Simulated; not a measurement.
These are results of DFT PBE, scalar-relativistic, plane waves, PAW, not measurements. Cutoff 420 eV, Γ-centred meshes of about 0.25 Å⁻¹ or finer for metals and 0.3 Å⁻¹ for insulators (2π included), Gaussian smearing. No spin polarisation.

Structures of LuAg3Te3, relaxed with PBE:

A. Space group P6/mmm (No. 191), hexagonal, a = 5.827 Å, c = 5.947 Å. Lu has 2 Te at 2.97 Å and 6 Te at 3.36 Å; around Ag lie 2 Te at 2.91 Å, 4 Ag at 2.91 Å and 4 Te at 3.42 Å; Te on a site of symmetry -6m2 is surrounded by 3 Lu at 3.36 Å, 3 Te at 3.36 Å and 6 Ag at 3.42 Å; around Te on a site of symmetry 6/mmm lie 6 Ag at 2.91 Å and 2 Lu at 2.97 Å.

B. Space group Pm-3m (No. 221), cubic, a = 5.980 Å. Around Lu lie 6 Te at 2.99 Å; around Ag lie 4 Te at 2.99 Å; around Te lie 2 Lu at 2.99 Å and 4 Ag at 2.99 Å.

With PBE the energies per atom relative to A are: B −46 meV.

Problem. What do the differences become with r2SCAN (500 eV) at these PBE geometries?

Solution. The order stays B < A.

```
cell   group  coarse PBE screen (meV/atom, to 10)  PBE, fine mesh (meV/atom)  r2SCAN at the PBE cell (meV/atom)  r2SCAN pressure (GPa)  gap PBE (eV)  gap r2SCAN (eV)
   A  P6/mmm                                    0                          0                                  0                   -0.8          0.00             0.00
   B   Pm-3m                                   10                        -46                                -69                   -0.7          0.00             0.00
```

Energies count from A, gaps are read on the mesh, and pressure is positive in compression.

Spin–orbit coupling, which can matter for Te, is left out. Cells relaxed within their symmetry can be saddle points.

Wall times with 7 atoms in the input, where recorded: r2SCAN single point (2 runs), 61 to 64 s each; PBE cell relaxation (2 runs), 1.7 to 2.9 min each. They ran on one thread of Arm Neoverse V1. Launch command: `dft run input.yaml --threads 1 --pin off --max-ram 2560MiB --backend cpu --events-out ev --progress --plain --runs-dir out`. Each time covers all that its run computed. The hosts were shared, and the program was a development build.
